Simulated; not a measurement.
## Settings compared: LaYbS₃

input.yaml:

```yaml
crystal:
  lattice:
    - [3.934046, 0.0, 0.0]
    - [1.967023, -6.341392, 0.0]
    - [0.0, 0.0, -9.620086]
  atoms:
    - { symbol: La, position: [0.74759, 0.50482, 0.75] }
    - { symbol: La, position: [0.25241, 0.49518, 0.25] }
    - { symbol: S, position: [0.0831, 0.8338, 0.75] }
    - { symbol: S, position: [0.9169, 0.1662, 0.25] }
    - { symbol: Yb, position: [0.0, 0.0, 0.0] }
    - { symbol: Yb, position: [0.0, 0.0, 0.5] }
    - { symbol: S, position: [0.35719, 0.28562, 0.9393] }
    - { symbol: S, position: [0.64281, 0.71438, 0.4393] }
    - { symbol: S, position: [0.64281, 0.71438, 0.0607] }
    - { symbol: S, position: [0.35719, 0.28562, 0.5607] }
  symmetry: { tolerance: 0.0003 }
kpoints:
  mp_grid: { grid: [5, 5, 2], shift: [0, 0, 0] }
magnetization:
  spin_polarized: false
scf:
  occupations: { method: fermi_dirac }
hamiltonian:
  pseudopotentials: { kind: paw }
  xc: r2scan
basis:
  ecutwfc: 500
output:
  forces: true
  stress: true
  eigenvalues: true
```

The command:

```bash
dft run input.yaml --threads 1 --pin off --max-ram 2560MiB --backend cpu --events-out ev --progress --plain --runs-dir out
```

Origin of the cell: a known structure type with other elements, at an estimated volume, so it need not be a known compound.

The smearing width isn't typed, so it takes its default of 0.1 eV.

Output of this run (shortened):

```
Pseudopotentials: kind: paw
Pseudopotential: La, paw, valence charge 11, recommended cutoff 500 eV (meta_gga), La.paw
Pseudopotential: S, paw, valence charge 6, recommended cutoff 500 eV (meta_gga), S.paw
Pseudopotential: Yb, paw, valence charge 24, recommended cutoff 500 eV (meta_gga), Yb.paw
Functional definition: r2SCAN
  exchange = r2scan_x(k0 = k0, k1 = k1, a1 = a1)
  correlation = r2scan_c
Crystal: 10 atoms, lattice volume = 239.995 Å³
Basis set: ecut = 500 eV, 6079 PW (Γ), exchange–correlation on 120×200×288 points (64 copies of the dense FFT grid, shifted against one another)
Bands: 64, of which v1, the nominal top of the filled ones, is band 53 counted from 1 (52 counted from 0)
Symmetry: 8 space group operations
[… 11 lines left out …]
Initial density: superposition of atomic densities (neutral atoms: chi_scale 0, normalization atom), corrected by the library's trained network
Functional: x = r2scan, c = r2scan; τ floored in thin density (d = 2e-4 eV/Å³)
SCF iter   1: F=—  HF=-45598.464353 eV  Δρ=1.74e-2  dr2=8.29e-1  dr2_τ=9.57e-2  defer=41
SCF iter   2: F=—  HF=-45599.973219 eV  Δρ=5.71e-2  dr2=7.79e0  dr2_τ=3.03e-2  defer=72  recentre
SCF iter   3: F=—  HF=-45598.586170 eV  Δρ=1.08e-2  dr2=3.04e-1  dr2_τ=2.41e-3
SCF iter   4: F=—  HF=-45598.570379 eV  Δρ=4.16e-3  dr2=4.21e-2  dr2_τ=1.38e-3  defer=64
SCF iter   5: F=—  HF=-45598.628930 eV  Δρ=2.07e-2  dr2=1.13e0  dr2_τ=2.66e-3  defer=64  recentre
[… 6 lines left out …]
SCF iter  12: F=—  HF=-45598.566581 eV  Δρ=2.18e-4  dr2=1.26e-4  dr2_τ=1.84e-7  defer=51  recentre
SCF iter  13: F=—  HF=-45598.566571 eV  Δρ=4.69e-5  dr2=6.69e-6  dr2_τ=2.69e-8  defer=51
SCF iter  14: F=—  HF=-45598.566571 eV  Δρ=1.39e-5  dr2=5.99e-7  dr2_τ=2.79e-9  defer=51
SCF iter  15: F=—  HF=-45598.566571 eV  Δρ=9.06e-6  dr2=1.93e-7  dr2_τ=3.34e-10  defer=51
SCF iter  16: F=-45598.566571 eV  HF=-45598.566571 eV  Δρ=2.47e-6  dr2=7.74e-9  dr2_τ=2.21e-10
SCF 1 converged in 16 iterations: F = -45598.566571 eV  dr2 = 7.74e-9
SCF converged after 16 iterations
Free energy (F): -45598.566571 eV
Harris-Foulkes:  -45598.566571 eV  (|F-HF|=1.03e-8)
Internal energy: -45598.145305 eV  (E = F + TS)
E sigma→0 (E₀):  -45598.355938 eV
Entropy (-TS):   -0.421266 eV (-42.127 meV/atom)
Fermi energy:    8.404558 eV
--- Per-component energies (eV) ---
  E_band       = -153.298844
  E_kinetic    = 1754.378954
  E_local      = -15675.887150  (includes V_loc(G=0)·N_el)
  E_nonlocal   = 1395.248565
  E_hartree    = 6766.987618
  E_xc         = -1151.015844
  E_vxc        = -1365.020913  (∫ρ·V_xc dr)
  E_paw        = -29229.138769  (= ΣΔE_a)
  E_vpaw       = 132.828150  (= ΣTr[D̂ρ^β])
  E_aug_tail   = 0.000009  (compensation charges beyond the density's cutoff)
  E_vtau       = 71.182471  (kinetic-family band-sum trace: ∫τ·v_τ [+ j·A + Jᵃ·Aᵃ] dr)
  E_ewald      = -9459.895525
  E_core_change = 1.176837  (= ΣΔE_core)
  E_smearing   = -0.421266  (= −TS)
  Σ components = -45598.566571   (vs F -45598.566571, Δ=0.00e0)
--- Forces (eV/Å), atoms counted from 1 ---
  atom   1  La     0.000000    -0.133872     0.000000
[… 4 lines left out …]
  atom   6  Yb     0.000000     0.000000     0.000000
  atom   7  S     -0.000000    -0.004286     0.109787
  atom   8  S     -0.000000     0.004286     0.109787
  atom   9  S     -0.000000     0.004286    -0.109787
  atom  10  S     -0.000000    -0.004286    -0.109787
  max |Σ_I F_I| component: 1.39e-17 eV/Å
--- Stress (GPa, compression-positive) ---
        0.525567       0.000000       0.000000
        0.000000      -0.125048       0.000000
        0.000000       0.000000      -0.449948
  P = ⅓ Tr σ = -0.0165 GPa (-0.165 kbar)
```

The same input was run again with these changes:

1. `scf.initial_density.chi_scale` default → 0.3
2. `hamiltonian.dispersion` default → d4; `magnetization` { spin_polarized: false } → { spin_polarized: true } (starts: flip); typed moments: none
3. `scf.lower_state_search` default → "off"
4. `magnetization` { spin_polarized: false } → { spin_polarized: true, initial_magnetization: 40 }; `scf.max_iter` default → 75; typed moments: none

```csv
run,end,SCF iterations,P (GPa),max force component (eV/Å),moment (μB),ΔE(σ→0) (meV/atom)
base,converged,16,-0.02,0.134,–,0
1,converged,24,-0.02,0.134,–,0.00
2,converged,43,-0.93,0.121,1.64,–
3,converged,16,-0.02,0.134,–,0.00
4,converged,63,-0.17,0.118,1.64,-46.55
```

Energies are compared only where functional, datasets, charge and starting cell are the same.

Not properties of the system: run 4 (an impossible spin).

Caveats of the base run: f shells without a U or exact exchange are poorly placed; no spin polarisation, so a magnetic state may lie lower; no spin-orbit coupling, though heavy elements are present; the k mesh is coarse if the cell is a metal.

Run 2: one start, so the magnetic state may not be the lowest; spin is on but no moment was typed.
Run 4: a starting moment was lost; one start, so the magnetic state may not be the lowest; typed moments were cut to what the open shells hold.

Time of the base run: 19 s on 1 thread of AMD EPYC 9R45 96-Core Processor (Zen 5) (shared host), peak memory 1.1 GiB, from the program's own first density.
